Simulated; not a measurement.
**CoN: equation of state**

How stiff is CoN, and at what volume does the pressure vanish? The cell is scaled evenly, atoms carried along, and solved with LAPW, PAW and all-electron datasets made for the crystal.

Program: an electronic-structure code. Level of theory: DFT PBE, scalar-relativistic. These are calculated values, not measurements.

1 further run of the same task is left out (set aside as unsound or not needed).

**1. The starting structure**

It takes space group Fm-3m (No. 225, cubic). Conventional cell: a = 4.001 Å, b = 4.001 Å, c = 4.001 Å, α = 90.00°, β = 90.00°, γ = 90.00°. Co (site symmetry m-3m) has 6 N at 2.00 Å as nearest neighbours. N (site symmetry m-3m) is surrounded by 6 Co at 2.00 Å.

Coordinates:

```
Co N
1.0
     0.00000    2.00063    2.00063
     2.00063    0.00000    2.00063
     2.00063    2.00063    0.00000
Co N
1 1
Direct
  0.00000 0.00000 0.00000
  0.50000 0.50000 0.50000
```

The structure (rocksalt type) was typed from a prototype and relaxed by PAW; whether it is the ground state wasn't tested.

Atoms are numbered in the order of the input: Co1, N2.

**2. Volume × 0.96, LAPW**

File input.yaml:

```yaml
crystal:
  lattice:
    - [0.0, 1.9735950227, 1.9735950227]
    - [1.9735950227, 0.0, 1.9735950227]
    - [1.9735950227, 1.9735950227, 0.0]
  atoms:
    - { symbol: Co, position: [0.0, 0.0, 0.0], spin: 2.0 }
    - { symbol: "N", position: [0.5, 0.5, 0.5] }
magnetization:
  spin_polarized: true
kpoints:
  mp_grid: { grid: [14, 14, 14] }
scf:
  occupations: { method: fermi_dirac, width: 0.08 }
hamiltonian:
  xc: pbe
  pseudopotentials: { kind: all_electron, lapw: { basis_error: 0.001 } }
output:
  forces: true
  stress: true
  eigenvalues: true
```

What it wrote (excerpt; [...] marks lines left out):

```text
LAPW: plane waves up to 10.351 Å⁻¹, error target 1.0e-3 eV per atom; small_component_spin mean_spin; N in spheres of 0.872 Å, 7 of its electrons in bands, Dirac shells []; Co in spheres of 1.102 Å, 17 of its electrons in bands, Dirac shells []
[...]
Pseudopotentials: kind: all_electron
Pseudopotential: Co, LAPW, valence charge 17, Koelling and Harmon's equation, gaussian nucleus
Pseudopotential: N, LAPW, valence charge 7, Koelling and Harmon's equation, gaussian nucleus
Functional definition: PBE
[...]
Crystal: 2 atoms, lattice volume = 15.375 Å³
Basis set: ecut = 408.2116912270107 eV, 283 PW (Γ), exchange–correlation at level 2
Bands: 17, of which v1, the nominal top of the filled ones, is band 12 counted from 1 (11 counted from 0)
Symmetry: 48 space group operations
Space group: Fm-3m (ITA 225), of the structure as read, at distance tolerance 2.5e-5 Å
Magnetic group: BNS 225.116 (UNI 1618), of the structure as read, at distance tolerance 2.5e-5 Å
k-points: 104 of 2744
[...]
Starting moments: Σ|m| = 2 μB on 1 of 2 sites
[...]
SCF iter   1: F=—  HF=-39406.774097 eV  |F-HF|=—  |Δ(HF+E_count)|=         —  Δρ=6.50e-2 (↑6.50e-2 ↓3.93e-2)  dr2=1.26e0  dr2_m=1.13e-1  M=1.440 μB ∫|m|=1.444 μB  β_m=0.30  ethr=5.27e-3  ⟨swp⟩=2.0  Hψ=23830  notcnv=0
[...]
the basis was enlarged: its passes take 986.3 KiB over the memory plan, 2 of 2 planned eigensolver slots
[...]
SCF iter  21: F=-39406.722729 eV  HF=-39406.722729 eV  |F-HF|=7.28e-12  |Δ(HF+E_count)|=  8.73e-11  Δρ=9.03e-8 (↑9.03e-8 ↓6.67e-8)  dr2=3.69e-12  dr2_m=2.97e-14  M=0.052 μB ∫|m|=0.053 μB  ethr=3.90e-12 (applied; sched 1.00e-12)  ⟨swp⟩=2.0  Hψ=9896  notcnv=0
[...]
SCF converged after 21 iterations
Magnetization: 0.0524 μB (12.0262 up, 11.9738 down)
Absolute magnetization: 0.0530 μB (∫|ρ↑−ρ↓|)
Spin contamination: 0.0000 ħ² per cell (⟨S²⟩ above its minimum at these occupations)
Per-site moments (μB) at R_I (Å): [(0.04273015601163088, 1.1019900982294295), (0.008761440454561509, 0.871604895061713)]
Free energy (F): -39406.722729 eV
[...]
E sigma→0 (E₀):  -39406.696093 eV
Entropy (-TS):   -0.053272 eV (-26.636 meV/atom)
Fermi energy:    18.765121 eV
[...]
--- Forces (eV/Å), atoms counted from 1 ---
  atom   1  Co    -0.00000000    -0.00000000     0.00000000
  atom   2  N      0.00000000    -0.00000000    -0.00000000
[...]
--- Stress (GPa, compression-positive) ---
       13.301874       0.000000       0.000000
        0.000000      13.301874      -0.000000
        0.000000      -0.000000      13.301874
  P = ⅓ Tr σ = 13.3019 GPa (133.019 kbar)
--- Band table (eV; the first three rows and the last of 208) ---
  k-point 0 ↑: bands = ["-358.7291", "-76.5774", "-39.8377", "-39.8377", "-39.8377", "0.4259", "16.4355", "16.4355", "16.4355", "16.9570", "16.9570", "17.5958", "17.5958", "17.5958", "26.3468", "36.6202", "39.0623"]
[...]
```

It took 1.7 min on 1 thread, shared host.

This run gives: pressure 13.30 GPa; no gap; spin moments Co1 0.04, N2 0.01 μB.

**3. Volume × 0.96, PAW**

Changes to input.yaml since step 2:

```diff
@@ -16,3 +16,3 @@
   xc: pbe
-  pseudopotentials: { kind: all_electron, lapw: { basis_error: 0.001 } }
+  pseudopotentials: { kind: paw }
 output:
@@ -21 +21,2 @@
   eigenvalues: true
+  efg: { contact_densities: true }
```

What it wrote (excerpt; [...] marks lines left out):

```text
[...]
Pseudopotentials: kind: paw
Pseudopotential: Co, paw, valence charge 17, recommended cutoff 420 eV (normal)
Pseudopotential: N, paw, valence charge 5, recommended cutoff 420 eV (normal)
[... 1 set-up line as earlier in the session ...]
[...]
Crystal: 2 atoms, lattice volume = 15.375 Å³
Basis set: ecut = 420 eV, 307 PW (Γ), exchange–correlation on 40×40×40 points (8 copies of the dense FFT grid, shifted against one another)
Bands: 16, of which v1, the nominal top of the filled ones, is band 11 counted from 1 (10 counted from 0)
[... 2 set-up lines as earlier in the session ...]
Magnetic group: BNS 225.116 (UNI 1618), of the structure as read, at distance tolerance 2.5e-5 Å
k-points: 104 of 2744
[...]
Starting moments: Σ|m| = 2 μB on 1 of 2 sites
[...]
WARN: the starting moments were not kept: the SCF closed with an absolute magnetisation of 1.2e-4 μB, where they sum to 2 μB in size (1 site). That is at most 0.1 of that sum. Measured as dr2_m measures the in/out step, that magnetisation stands 2.5e-8 eV from none, at or under the [...]
--- Forces (eV/Å), atoms counted from 1 ---
  atom   1  Co    -0.00000000     0.00000000     0.00000000
  atom   2  N      0.00000000    -0.00000000     0.00000000
[...]
--- Stress (GPa, compression-positive) ---
       13.432088      -0.000000      -0.000000
        0.000000      13.432088       0.000000
       -0.000000      -0.000000      13.432088
  P = ⅓ Tr σ = 13.4321 GPa (134.321 kbar)
--- PAW observables at the nuclei: V_zz in 10²¹ V/m², potentials from the cell's mean, atoms counted from 1 ---
  atom   1  Co V_zz =    +0.000000   η = 0.0000   by run symmetry: forbidden
            electrostatic potential = -3392.357941 V   contact ρ = 114684.899296 e/Å³   contact ρ_s (e/Å³): all electrons -0.000129, valence -0.000369
  atom   2  N  V_zz =    +0.000000   η = 0.0000   by run symmetry: forbidden
            electrostatic potential = -523.085448 V   contact ρ = 1414.943862 e/Å³   contact ρ_s (e/Å³): all electrons -0.000033, valence -0.000058
--- Band table (eV; the first three rows and the last of 208) ---
  k-point 0 ↑: bands = ["-76.8953", "-40.1540", "-40.1540", "-40.1540", "0.0691", "16.1168", "16.1168", "16.1168", "16.6285", "16.6285", "17.2651", "17.2651", "17.2651", "25.9722", "36.2675", "38.7186"]
[...]
```

Run time: 14 s. Hardware: 1 thread, shared host.

Result: pressure 13.43 GPa; no gap; the start moments died away.

**4. Volume × 0.96, crystal datasets**

Changes to input.yaml since step 3:

```diff
@@ -16,3 +16,3 @@
   xc: pbe
-  pseudopotentials: { kind: paw }
+  pseudopotentials: { kind: all_electron, datasets: crystal }
 output:
```

What it wrote (excerpt; [...] marks lines left out):

```text
[...]
[... 1 set-up line as earlier in the session ...]
Pseudopotential: Co, paw, valence charge 17, recommended cutoff 460 eV (normal), Koelling and Harmon's equation, gaussian nucleus
Pseudopotential: N, paw, valence charge 5, recommended cutoff 460 eV (normal), Koelling and Harmon's equation, gaussian nucleus
[... 1 set-up line as earlier in the session ...]
[...]
a search for the magnetic state begins, with frozen cores and fixed partial waves. It gives no result and prints no iterations
the search for the magnetic state of this step took 20 SCF iterations with frozen cores. It stayed in its first state, in which the spheres begin
Crystal: 2 atoms, lattice volume = 15.375 Å³
Basis set: ecut = 460 eV, 331 PW (Γ), exchange–correlation on 40×40×40 points (8 copies of the dense FFT grid, shifted against one another)
Bands: 16, of which v1, the nominal top of the filled ones, is band 11 counted from 1 (10 counted from 0)
[...]
--- Stress (GPa, compression-positive) ---
       13.297750      -0.000000       0.000000
       -0.000000      13.297750      -0.000000
        0.000000       0.000000      13.297750
  P = ⅓ Tr σ = 13.2977 GPa (132.977 kbar)
--- PAW observables at the nuclei: V_zz in 10²¹ V/m², potentials from the cell's mean, atoms counted from 1 ---
  atom   1  Co V_zz =    -0.000000   η = 0.0000   by run symmetry: forbidden
            electrostatic potential = -3392.261362 V   contact ρ = 114748.948718 e/Å³   contact ρ_s (e/Å³): all electrons +0.046130, valence +0.183601
  atom   2  N  V_zz =    +0.000000   η = 0.0000   by run symmetry: forbidden
            electrostatic potential = -523.128108 V   contact ρ = 1415.211599 e/Å³   contact ρ_s (e/Å³): all electrons +0.013216, valence +0.025001
--- Band table (eV; the first three rows and the last of 208) ---
  k-point 0 ↑: bands = ["-76.5760", "-39.8363", "-39.8363", "-39.8363", "0.4263", "16.4368", "16.4368", "16.4368", "16.9578", "16.9578", "17.5961", "17.5961", "17.5961", "26.3472"]
[...]
```

Run time: 2.5 min. Hardware: 1 thread, shared host.

In short: pressure 13.30 GPa; no gap; spin moments Co1 0.04, N2 0.01 μB.

**5. Volume × 0.98, LAPW**

File input.yaml:

```yaml
crystal:
  lattice:
    - [0.0, 1.987206453, 1.987206453]
    - [1.987206453, 0.0, 1.987206453]
    - [1.987206453, 1.987206453, 0.0]
  atoms:
    - { symbol: Co, position: [0.0, 0.0, 0.0], spin: 2.0 }
    - { symbol: "N", position: [0.5, 0.5, 0.5] }
magnetization:
  spin_polarized: true
kpoints:
  mp_grid: { grid: [14, 14, 14] }
scf:
  occupations: { method: fermi_dirac, width: 0.08 }
hamiltonian:
  xc: pbe
  pseudopotentials: { kind: all_electron, lapw: { basis_error: 0.001 } }
output:
  forces: true
  stress: true
  eigenvalues: true
```

What it wrote (excerpt; [...] marks lines left out):

```text
LAPW: plane waves up to 10.277 Å⁻¹, error target 1.0e-3 eV per atom; small_component_spin mean_spin; N in spheres of 0.878 Å, 7 of its electrons in bands, Dirac shells []; Co in spheres of 1.109 Å, 17 of its electrons in bands, Dirac shells []
[...]
[... 4 set-up lines as earlier in the session ...]
[...]
Crystal: 2 atoms, lattice volume = 15.695 Å³
Basis set: ecut = 402.37563471816605 eV, 283 PW (Γ), exchange–correlation at level 2
Bands: 17, of which v1, the nominal top of the filled ones, is band 12 counted from 1 (11 counted from 0)
[... 2 set-up lines as earlier in the session ...]
[...]
Absolute magnetization: 0.1129 μB (∫|ρ↑−ρ↓|)
Spin contamination: 0.0002 ħ² per cell (⟨S²⟩ above its minimum at these occupations)
Per-site moments (μB) at R_I (Å): [(0.09145250032577223, 1.1089875283512816), (0.018268979536165464, 0.8782188950370345)]
Free energy (F): -39406.742119 eV
[...]
E sigma→0 (E₀):  -39406.715163 eV
Entropy (-TS):   -0.053912 eV (-26.956 meV/atom)
Fermi energy:    18.271114 eV
[...]
--- Forces (eV/Å), atoms counted from 1 ---
  atom   1  Co    -0.00000000    -0.00000000     0.00000000
  atom   2  N      0.00000000    -0.00000000     0.00000000
[...]
--- Stress (GPa, compression-positive) ---
        6.230987       0.000000       0.000000
        0.000000       6.230987      -0.000000
        0.000000      -0.000000       6.230987
  P = ⅓ Tr σ = 6.2310 GPa (62.310 kbar)
--- Band table (eV; the first three rows and the last of 208) ---
  k-point 0 ↑: bands = ["-359.2248", "-77.0664", "-40.3270", "-40.3270", "-40.3270", "0.1358", "15.9858", "15.9858", "15.9858", "16.4968", "16.4968", "17.1318", "17.1318", "17.1318", "25.5820", "36.0650", "38.3644"]
[...]
```

Wall time 86 s (1 thread, shared host).

Result: pressure 6.23 GPa; no gap; spin moments Co1 0.09, N2 0.02 μB.

**6. Volume × 0.98, PAW**

Changes to input.yaml since step 5:

```diff
@@ -16,3 +16,3 @@
   xc: pbe
-  pseudopotentials: { kind: all_electron, lapw: { basis_error: 0.001 } }
+  pseudopotentials: { kind: paw }
 output:
@@ -21 +21,2 @@
   eigenvalues: true
+  efg: { contact_densities: true }
```

What it wrote (excerpt; [...] marks lines left out):

```text
[...]
[... 4 set-up lines as earlier in the session ...]
[...]
Crystal: 2 atoms, lattice volume = 15.695 Å³
Basis set: ecut = 420 eV, 331 PW (Γ), exchange–correlation on 40×40×40 points (8 copies of the dense FFT grid, shifted against one another)
Bands: 16, of which v1, the nominal top of the filled ones, is band 11 counted from 1 (10 counted from 0)
[... 2 set-up lines as earlier in the session ...]
Magnetic group: BNS 225.116 (UNI 1618), of the structure as read, at distance tolerance 2.5e-5 Å
k-points: 104 of 2744
[...]
Starting moments: Σ|m| = 2 μB on 1 of 2 sites
[...]
--- Stress (GPa, compression-positive) ---
        6.338239       0.000000      -0.000000
        0.000000       6.338239       0.000000
       -0.000000       0.000000       6.338239
  P = ⅓ Tr σ = 6.3382 GPa (63.382 kbar)
--- PAW observables at the nuclei: V_zz in 10²¹ V/m², potentials from the cell's mean, atoms counted from 1 ---
  atom   1  Co V_zz =    -0.000000   η = 0.0000   by run symmetry: forbidden
            electrostatic potential = -3391.859499 V   contact ρ = 114684.355800 e/Å³   contact ρ_s (e/Å³): all electrons +0.087054, valence +0.261537
  atom   2  N  V_zz =    +0.000000   η = 0.0000   by run symmetry: forbidden
            electrostatic potential = -522.594867 V   contact ρ = 1415.096595 e/Å³   contact ρ_s (e/Å³): all electrons +0.025200, valence +0.042523
--- Band table (eV; the first three rows and the last of 208) ---
  k-point 0 ↑: bands = ["-77.3904", "-40.6491", "-40.6491", "-40.6491", "-0.2167", "15.6624", "15.6624", "15.6624", "16.1671", "16.1671", "16.8017", "16.8017", "16.8017", "25.2133", "35.7206", "38.0238"]
[...]
```

Wall time 13 s (1 thread, shared host).

Result: pressure 6.34 GPa; no gap; spin moments Co1 0.07, N2 0.01 μB.

[end of part 1 of 2]
